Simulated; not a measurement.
# A two-dimensional sheet of GaAs of the honeycomb type: a line through an energy map

One line of a two-coordinate grid on a two-dimensional sheet of GaAs of the honeycomb type (2 atoms in the cell): buckling: height of Ga1 above As2 is varied, at lattice constant a of the sheet (both vectors scaled alike) = 3.987 Å.

Method: DFT PBE, scalar-relativistic, plane waves, PAW.

29 further runs of the same task are left out: 29 set aside as unsound or not needed. Runs told in other sessions of the task aren't counted.

## Step 1: The structure to begin with

It takes space group P3m1 (No. 156, trigonal). The conventional cell has a = 3.987 Å, b = 3.987 Å, c = 28.000 Å, α = 90.00°, β = 90.00°, γ = 120.00°. Ga (site symmetry 3m) is surrounded by 3 As at 2.31 Å. Around As (site symmetry 3m) lie 3 Ga at 2.31 Å.

As a file:

```cif
data_structure
_symmetry_space_group_name_H-M 'P3m1'
_symmetry_Int_Tables_number 156
_cell_length_a 3.9870
_cell_length_b 3.9870
_cell_length_c 28.0000
_cell_angle_alpha 90.000
_cell_angle_beta 90.000
_cell_angle_gamma 120.000
_cell_volume 385.46
loop_
_atom_site_label
_atom_site_type_symbol
_atom_site_symmetry_multiplicity
_atom_site_Wyckoff_symbol
_atom_site_fract_x
_atom_site_fract_y
_atom_site_fract_z
_atom_site_occupancy
Ga1 Ga 1 b 0.33333 0.66667 0.50255 1
As1 As 1 c 0.66667 0.33333 0.49745 1
```

This is the geometry of the first run shown, built on a cell relaxed beforehand with the same method.

## Step 2: The scan

Atoms count from 1 in the order of the input.

The lattice constant and the buckling of a sheet are varied, nothing relaxed.

- lattice constant a of the sheet (both vectors scaled alike): 8 values from 3.792 to 4.248 Å
- buckling: height of Ga1 above As2: 8 values from 0.000 to 1.000 Å

Nothing else is relaxed. Points are written as (first, second).

## Step 3: The run at (3.987 Å, 0.143 Å)

Along c the cell is not periodic, so the sheet has no images above or below.

input.yaml

```yaml
crystal:
  lattice:
    - [3.987, 0.0, 0.0]
    - [-1.9935, 3.4528432849, 0.0]
    - [0.0, 0.0, 28.0]
  atoms:
    - { symbol: Ga, position: [0.3333333333, 0.6666666667, 0.5025535714] }
    - { symbol: As, position: [0.6666666667, 0.3333333333, 0.4974464286] }
  periodic: [true, true, false]
basis:
  ecutwfc: 420
kpoints:
  mp_grid: { grid: [9, 9, 1] }
hamiltonian:
  xc: pbe
  pseudopotentials: { kind: paw, paw: { folder: soft_1 } }
scf:
  occupations: { method: gaussian, width: 0.02 }
output:
  forces: true
  stress: true
  eigenvalues: true
```

Started as:

```console
$ dft run input.yaml --threads 1 --pin off --max-ram 3072MiB --backend cpu --events-out ev --progress --plain --runs-dir out
```

Output (excerpt; [...] marks lines left out):

```text
Warning: RAYON_NUM_THREADS=1 ignored (pool sized by the plan → 1); use --threads N
[...]
Pseudopotentials: kind: paw
Pseudopotential: Ga, paw, valence charge 13, recommended cutoff 420 eV (normal), <dir>
Pseudopotential: As, paw, valence charge 15, recommended cutoff 420 eV (normal), <dir>
Functional definition: PBE
[...]
Crystal: 2 atoms, lattice volume = 385.462 Å³
Basis set: ecut = 420 eV, 7593 PW (Γ), exchange–correlation on 54×54×384 points (8 copies of the dense FFT grid, shifted against one another)
Bands: 18, of which v1, the nominal top of the filled ones, is band 14 counted from 1 (13 counted from 0)
Symmetry: 6 space group operations
Space group: P3m1 (ITA 156), of the structure as read, at distance tolerance 7.3e-5 Å
k-points: 12 of 81 (time reversal used)
[...]
SCF iter   1: F=—  HF=-8639.196897 eV  |F-HF|=—  |Δ(HF+E_count)|=         —  Δρ=1.44e-2  dr2=1.12e0  ethr=3.10e-3  ⟨swp⟩=10.2  Hψ=1453  notcnv=0
[...]
SCF iter   8: F=-8638.907274 eV  HF=-8638.907274 eV  |F-HF|=2.86e-8  |Δ(HF+E_count)|=   1.89e-7  Δρ=3.91e-6  dr2=3.95e-8  ethr=3.57e-10  ⟨swp⟩=8.2  Hψ=1421  notcnv=0
[...]
SCF converged after 8 iterations
Free energy (F): -8638.907274 eV
[...]
E sigma→0 (E₀):  -8638.907274 eV
Fermi energy:    -4.859172 eV
[...]
--- Forces (eV/Å), atoms counted from 1 ---
  atom   1  Ga     0.00000000     0.00000000     0.25558644
  atom   2  As    -0.00000000    -0.00000000    -0.25552202
[...]
--- 2D stress c σ (N/m, compression-positive) ---
        2.369962      -0.000000       0.000000
       -0.000000       2.369962       0.000000
        0.000000       0.000000       0.000000
  P = ½ c Tr σ = 2.3700 N/m
--- Band table (eV; the first three rows and the last of 12) ---
  k-point 0: bands = ["-40.0434", "-40.0434", "-39.9395", "-39.9395", "-39.9236", "-20.1760", "-20.0590", "-20.0590", "-19.9764", "-19.9764", "-16.9103", "-7.4412", "-5.9110", "-5.9110", "-4.5598", "-1.1639", "-0.4697", "-0.4697"]
[...]
  ° read free of the cell's end (the report's vacuum.weakly_bound_levels)
```

Run time: 15 s. Hardware: 1 thread of Arm Neoverse N1, shared host; peak memory 0.46 GiB.

This gives gap on the mesh 0.60 eV (a mesh can miss band crossings, so it may be none).

## Step 4: Point (3.987 Å, 0.286 Å)

input.yaml: that of step 3 with these lines changed.

```diff
@@ -6,4 +6,4 @@
   atoms:
-    - { symbol: Ga, position: [0.3333333333, 0.6666666667, 0.5025535714] }
-    - { symbol: As, position: [0.6666666667, 0.3333333333, 0.4974464286] }
+    - { symbol: Ga, position: [0.3333333333, 0.6666666667, 0.5051071429] }
+    - { symbol: As, position: [0.6666666667, 0.3333333333, 0.4948928571] }
   periodic: [true, true, false]
```

Started as:

```console
$ dft run input.yaml --threads 1 --pin off --max-ram 3072MiB --backend cpu --events-out ev --progress --plain --runs-dir out
```

Output (excerpt; [...] marks lines left out):

```text
[...]
SCF converged after 9 iterations
Free energy (F): -8638.956165 eV
[...]
E sigma→0 (E₀):  -8638.956165 eV
Fermi energy:    -4.779535 eV
[...]
--- Forces (eV/Å), atoms counted from 1 ---
  atom   1  Ga     0.00000000     0.00000000     0.40229997
  atom   2  As    -0.00000000    -0.00000000    -0.40232432
[...]
--- 2D stress c σ (N/m, compression-positive) ---
        2.111122      -0.000000       0.000000
       -0.000000       2.111122       0.000000
        0.000000       0.000000       0.000000
  P = ½ c Tr σ = 2.1111 N/m
--- Band table (eV; the first three rows and the last of 12) ---
  k-point 0: bands = ["-39.9613", "-39.9613", "-39.8732", "-39.8732", "-39.8600", "-20.0537", "-19.9343", "-19.9343", "-19.8653", "-19.8653", "-16.8108", "-7.4961", "-5.7706", "-5.7706", "-4.3927", "-1.3156", "-0.3776", "-0.3776"]
[...]
  ° read free of the cell's end (the report's vacuum.weakly_bound_levels)
```

Wall time 16 s (1 thread of Arm Neoverse N1, shared host); peak memory 0.47 GiB.

From the log: gap on the mesh 0.77 eV; ionisation potential 4.96 eV (top face), 5.37 eV (bottom face); electron affinity 4.19 eV (top face), 4.60 eV (bottom face).

## Step 5: The run at (3.987 Å, 0.429 Å)

input.yaml: that of step 4 with these lines changed.

```diff
@@ -6,4 +6,4 @@
   atoms:
-    - { symbol: Ga, position: [0.3333333333, 0.6666666667, 0.5051071429] }
-    - { symbol: As, position: [0.6666666667, 0.3333333333, 0.4948928571] }
+    - { symbol: Ga, position: [0.3333333333, 0.6666666667, 0.5076607143] }
+    - { symbol: As, position: [0.6666666667, 0.3333333333, 0.4923392857] }
   periodic: [true, true, false]
```

Started as:

```console
$ dft run input.yaml --threads 1 --pin off --max-ram 3072MiB --backend cpu --events-out ev --progress --plain --runs-dir out
```

Output (excerpt; [...] marks lines left out):

```text
[...]
SCF converged after 9 iterations
Free energy (F): -8639.013353 eV
[...]
E sigma→0 (E₀):  -8639.013353 eV
Fermi energy:    -4.652845 eV
[...]
--- Forces (eV/Å), atoms counted from 1 ---
  atom   1  Ga     0.00000000     0.00000000     0.36237516
  atom   2  As    -0.00000000    -0.00000000    -0.36239682
[...]
--- 2D stress c σ (N/m, compression-positive) ---
        1.693573      -0.000000       0.000000
       -0.000000       1.693573       0.000000
        0.000000       0.000000       0.000000
  P = ½ c Tr σ = 1.6936 N/m
--- Band table (eV; the first three rows and the last of 12) ---
  k-point 0: bands = ["-39.8350", "-39.8350", "-39.7698", "-39.7698", "-39.7608", "-19.8673", "-19.7495", "-19.7495", "-19.6921", "-19.6921", "-16.6467", "-7.5828", "-5.5460", "-5.5460", "-4.1307", "-1.5252", "-0.2319", "-0.2319"]
[...]
  ° read free of the cell's end (the report's vacuum.weakly_bound_levels)
```

Wall time 15 s (1 thread of Arm Neoverse N1, shared host); peak memory 0.46 GiB.

Read from this run: gap on the mesh 1.04 eV; ionisation potential 4.88 eV (top face), 5.47 eV (bottom face); electron affinity 3.83 eV (top face), 4.43 eV (bottom face).

## Step 6: Grid point (3.987 Å, 0.571 Å)

input.yaml: that of step 5 with these lines changed.

```diff
@@ -6,4 +6,4 @@
   atoms:
-    - { symbol: Ga, position: [0.3333333333, 0.6666666667, 0.5076607143] }
-    - { symbol: As, position: [0.6666666667, 0.3333333333, 0.4923392857] }
+    - { symbol: Ga, position: [0.3333333333, 0.6666666667, 0.5101964286] }
+    - { symbol: As, position: [0.6666666667, 0.3333333333, 0.4898035714] }
   periodic: [true, true, false]
```

Started as:

```console
$ dft run input.yaml --threads 1 --pin off --max-ram 3072MiB --backend cpu --events-out ev --progress --plain --runs-dir out
```

Output (excerpt; [...] marks lines left out):

```text
Warning: RAYON_NUM_THREADS=1 ignored (pool sized by the plan → 1); use --threads N
[...]
[... 4 set-up lines as earlier in the session ...]
[...]
Crystal: 2 atoms, lattice volume = 385.462 Å³
Basis set: ecut = 420 eV, 7593 PW (Γ), exchange–correlation on 54×54×384 points (8 copies of the dense FFT grid, shifted against one another)
Bands: 18, of which v1, the nominal top of the filled ones, is band 14 counted from 1 (13 counted from 0)
[... 2 set-up lines as earlier in the session ...]
k-points: 12 of 81 (time reversal used)
[...]
SCF iter   1: F=—  HF=-8639.350921 eV  |F-HF|=—  |Δ(HF+E_count)|=         —  Δρ=1.37e-2  dr2=1.24e0  ethr=3.10e-3  ⟨swp⟩=9.2  Hψ=1435  notcnv=0
[...]
SCF iter   9: F=-8639.049308 eV  HF=-8639.049308 eV  |F-HF|=7.08e-9  |Δ(HF+E_count)|=   4.30e-8  Δρ=1.42e-6  dr2=6.26e-9  ethr=3.57e-10  ⟨swp⟩=10.7  Hψ=1355  notcnv=0
[...]
SCF converged after 9 iterations
Free energy (F): -8639.049308 eV
[...]
E sigma→0 (E₀):  -8639.049308 eV
Fermi energy:    -4.492174 eV
[...]
--- Forces (eV/Å), atoms counted from 1 ---
  atom   1  Ga     0.00000000    -0.00000000     0.10870622
  atom   2  As    -0.00000000    -0.00000000    -0.10872732
[...]
--- 2D stress c σ (N/m, compression-positive) ---
        1.160723      -0.000000       0.000000
       -0.000000       1.160723       0.000000
        0.000000       0.000000       0.000000
  P = ½ c Tr σ = 1.1607 N/m
--- Band table (eV; the first three rows and the last of 12) ---
  k-point 0: bands = ["-39.6786", "-39.6786", "-39.6397", "-39.6397", "-39.6361", "-19.6412", "-19.5347", "-19.5347", "-19.4741", "-19.4741", "-16.4242", "-7.6939", "-5.2532", "-5.2532", "-3.8047", "-1.7571 (-1.7571°)", "-0.2700", "-0.0456"]
[...]
  ° read free of the cell's end (the report's vacuum.weakly_bound_levels)
```

It took 15 s on 1 thread of Arm Neoverse N1, shared host; peak memory 0.46 GiB.

Read from this run: gap on the mesh 1.38 eV; ionisation potential 4.79 eV (top face), 5.57 eV (bottom face); electron affinity 3.42 eV (top face), 4.19 eV (bottom face).

## Step 7: The run at (3.987 Å, 0.714 Å)

input.yaml: that of step 6 with these lines changed.

```diff
@@ -6,4 +6,4 @@
   atoms:
-    - { symbol: Ga, position: [0.3333333333, 0.6666666667, 0.5101964286] }
-    - { symbol: As, position: [0.6666666667, 0.3333333333, 0.4898035714] }
+    - { symbol: Ga, position: [0.3333333333, 0.6666666667, 0.51275] }
+    - { symbol: As, position: [0.6666666667, 0.3333333333, 0.48725] }
   periodic: [true, true, false]
```

Started as:

```console
$ dft run input.yaml --threads 1 --pin off --max-ram 3072MiB --backend cpu --events-out ev --progress --plain --runs-dir out
```

Output (excerpt; [...] marks lines left out):

```text
[...]
SCF converged after 8 iterations
Free energy (F): -8639.034586 eV
[...]
E sigma→0 (E₀):  -8639.034586 eV
Fermi energy:    -4.181468 eV
[...]
--- Forces (eV/Å), atoms counted from 1 ---
  atom   1  Ga    -0.00000000    -0.00000000    -0.34397307
  atom   2  As     0.00000000    -0.00000000     0.34391829
[...]
--- 2D stress c σ (N/m, compression-positive) ---
        0.572981      -0.000000       0.000000
       -0.000000       0.572981       0.000000
        0.000000       0.000000       0.000000
  P = ½ c Tr σ = 0.5730 N/m
--- Band table (eV; the first three rows and the last of 12) ---
  k-point 0: bands = ["-39.5043", "-39.5043", "-39.4948", "-39.4913", "-39.4913", "-19.3964", "-19.3084", "-19.3084", "-19.2322", "-19.2322", "-16.1476", "-7.8229", "-4.9048", "-4.9048", "-3.4584", "-1.9741 (-1.9741°)", "-0.3442", "0.1686"]
[...]
  ° read free of the cell's end (the report's vacuum.weakly_bound_levels)
```

It took 15 s on 1 thread of Arm Neoverse N1, shared host; peak memory 0.46 GiB.

From the log: gap on the mesh 1.45 eV; ionisation potential 4.44 eV (top face), 5.37 eV (bottom face); electron affinity 2.99 eV (top face), 3.92 eV (bottom face).

## Step 8: The run at (3.987 Å, 1.000 Å)

input.yaml: that of step 7 with these lines changed.

```diff
@@ -6,4 +6,4 @@
   atoms:
-    - { symbol: Ga, position: [0.3333333333, 0.6666666667, 0.51275] }
-    - { symbol: As, position: [0.6666666667, 0.3333333333, 0.48725] }
+    - { symbol: Ga, position: [0.3333333333, 0.6666666667, 0.5178571429] }
+    - { symbol: As, position: [0.6666666667, 0.3333333333, 0.4821428571] }
   periodic: [true, true, false]
```

Started as:

```console
$ dft run input.yaml --threads 1 --pin off --max-ram 3072MiB --backend cpu --events-out ev --progress --plain --runs-dir out
```

Output (excerpt; [...] marks lines left out):

```text
Warning: RAYON_NUM_THREADS=1 ignored (pool sized by the plan → 1); use --threads N
[...]
[... 4 set-up lines as earlier in the session ...]
[...]
Crystal: 2 atoms, lattice volume = 385.462 Å³
Basis set: ecut = 420 eV, 7593 PW (Γ), exchange–correlation on 54×54×384 points (8 copies of the dense FFT grid, shifted against one another)
Bands: 18, of which v1, the nominal top of the filled ones, is band 14 counted from 1 (13 counted from 0)
[... 2 set-up lines as earlier in the session ...]
k-points: 12 of 81 (time reversal used)
[...]
SCF iter   1: F=—  HF=-8639.148976 eV  |F-HF|=—  |Δ(HF+E_count)|=         —  Δρ=1.31e-2  dr2=1.62e0  ethr=3.10e-3  ⟨swp⟩=8.2  Hψ=1336  notcnv=0
[...]
SCF iter   9: F=-8638.762478 eV  HF=-8638.762478 eV  |F-HF|=5.87e-8  |Δ(HF+E_count)|=   3.19e-7  Δρ=3.63e-6  dr2=3.35e-8  ethr=3.57e-10  ⟨swp⟩=10.9  Hψ=1305  notcnv=0
[...]
SCF converged after 9 iterations
Free energy (F): -8638.762478 eV
[...]
E sigma→0 (E₀):  -8638.762478 eV
Fermi energy:    -3.915222 eV
[...]
--- Forces (eV/Å), atoms counted from 1 ---
  atom   1  Ga    -0.00000000    -0.00000000    -1.60486026
  atom   2  As     0.00000000     0.00000000     1.60480314
[...]
--- 2D stress c σ (N/m, compression-positive) ---
       -0.426110      -0.000000       0.000000
       -0.000000      -0.426110      -0.000000
        0.000000       0.000000       0.000000
  P = ½ c Tr σ = -0.4261 N/m
--- Band table (eV; the first three rows and the last of 12) ---
  k-point 0: bands = ["-39.2080", "-39.1928", "-39.1928", "-39.1484", "-39.1484", "-18.9493", "-18.8937", "-18.8937", "-18.7900", "-18.7900", "-15.4885", "-8.1080", "-4.1251", "-4.1251", "-3.1253", "-2.0194 (-2.0194°)", "-0.4838", "0.2061"]
[...]
  ° read free of the cell's end (the report's vacuum.weakly_bound_levels)
```

Wall time 16 s (1 thread of Arm Neoverse N1, shared host); peak memory 0.47 GiB.

Read from this run: gap on the mesh 0.42 eV (a mesh can miss band crossings, so it may be none).

## Step 9: Changed: xc_grid 4, occupations.method tetrahedron, ecutwfc left out, width left out

input.yaml: that of step 8 with these lines changed.

```diff
@@ -10,3 +10,3 @@
 basis:
-  ecutwfc: 420
+  xc_grid: 4
 kpoints:
@@ -17,6 +17,6 @@
 scf:
-  occupations: { method: gaussian, width: 0.02 }
+  occupations: { method: tetrahedron }
 output:
   forces: true
+  eigenvalues: true
   stress: true
-  eigenvalues: true
```

Started as:

```console
$ dft run input.yaml --threads 1 --pin off --max-ram 3072MiB --backend cpu --events-out ev --progress --plain --runs-dir out
```

Output (excerpt; [...] marks lines left out):

```text
Warning: output.forces, output.stress, relax.cell or npt_langevin: where a Kohn–Sham band that disperses or a degenerate level is filled in part under the method tetrahedron, the forces or the stress that this run publishes need not agree with its energy (scf.occupations.method in the [...]
Warning: RAYON_NUM_THREADS=1 ignored (pool sized by the plan → 1); use --threads N
[...]
[... 4 set-up lines as earlier in the session ...]
[...]
Crystal: 2 atoms, lattice volume = 385.462 Å³
Basis set: ecut = 420 eV, 7593 PW (Γ), exchange–correlation on 108×108×768 points (64 copies of the dense FFT grid, shifted against one another)
Bands: 18, of which v1, the nominal top of the filled ones, is band 14 counted from 1 (13 counted from 0)
[... 2 set-up lines as earlier in the session ...]
[...]
Stability not checked: this state was not tested for a lower state beside it, because cold or Methfessel-Paxton smearing, or corrected tetrahedra, fill the levels in a way that the test cannot read (fill_not_monotonic; see scf.lower_state_search)
an eigenvalue changed by more than its tolerance at an iteration that met the thresholds in force, so the SCF went on 2 times: the last check found none over its tolerance
Free energy (F): -8638.762479 eV
[...]
E sigma→0 (E₀):  -8638.762479 eV
Fermi energy:    -4.125178 eV
[...]
--- Forces (eV/Å), atoms counted from 1 ---
  atom   1  Ga    -0.00000000    -0.00000000    -1.60480680
  atom   2  As     0.00000000     0.00000000     1.60479378
[...]
--- 2D stress c σ (N/m, compression-positive) ---
       -0.426060      -0.000000       0.000000
       -0.000000      -0.426060      -0.000000
        0.000000       0.000000       0.000000
  P = ½ c Tr σ = -0.4261 N/m
--- Band table (eV; the first three rows and the last of 12) ---
  k-point 0: bands = ["-39.2075", "-39.1923", "-39.1923", "-39.1479", "-39.1479", "-18.9497", "-18.8941", "-18.8941", "-18.7904", "-18.7904", "-15.4886", "-8.1081", "-4.1252", "-4.1252", "-3.1253", "-2.0194 (-2.0194°)", "-0.4832", "0.2071"]
[...]
  ° read free of the cell's end (the report's vacuum.weakly_bound_levels)
```

Wall time 23 s (1 thread of Arm Neoverse N1, shared host); peak memory 0.77 GiB.

```
    run     ending       energy change  gap (eV)  force (eV/Å)  cycles  time
 step 8  converged                   0      0.42          1.60       9  16 s
variant  converged  0.0 meV/atom (σ→0)      0.42          1.60      11  23 s
```

Changing the numerical grids and smearing hardly moves the energy: 0.0 meV/atom. Cost: 11 SCF cycles against 9, 23 s against 16 s.

## Step 10: What came out

| buckling: height of Ga1 above As2 (Å) | step | energy (meV/atom) | slope (meV/atom per Å) | band gap on the k-mesh (eV) |
| --- | --- | --- | --- | --- |
| 0.000 | – | 80 | 0 | 0.54 |
| 0.143 | 3 | 71 | −128 | 0.60 |
| 0.286 | 4 | 47 | −201 | 0.77 |
| 0.429 | 5 | 18 | −181 | 1.04 |
| 0.571 | 6 | 0 | −54 | 1.38 |
| 0.714 | 7 | 7 | 172 | 1.45 |
| 0.857 | – | 53 | 470 | 0.94 |
| 1.000 | 8 | 143 | 802 | 0.42 |

Energies count from the lowest point of the line. Rows without a step come from runs not printed here or follow by symmetry. Slopes come from the forces (and the stress, where the cell changes), not from differences of energies.

```
                                                                                                          run       outcome
step 9, run with xc_grid 4, occupations.method tetrahedron, ecutwfc left out, width left out (against step 8)  0.0 meV/atom
```

In words: The lowest point computed on the line is at 0.571 Å. A fit to energies and slopes at the lowest point and its two neighbours puts the minimum at 0.6114 Å, with a curvature of about 1500 meV/atom per Å². The highest point computed, at 1.000 Å, lies 143 meV/atom above the lowest. This is one cut through a surface in two coordinates; the map's lowest point lies off it. The gap on the mesh closes on part of the grid.

These are semilocal Kohn-Sham gaps, which aren't the measured quantity. Such gaps usually fall short of the measured ones.
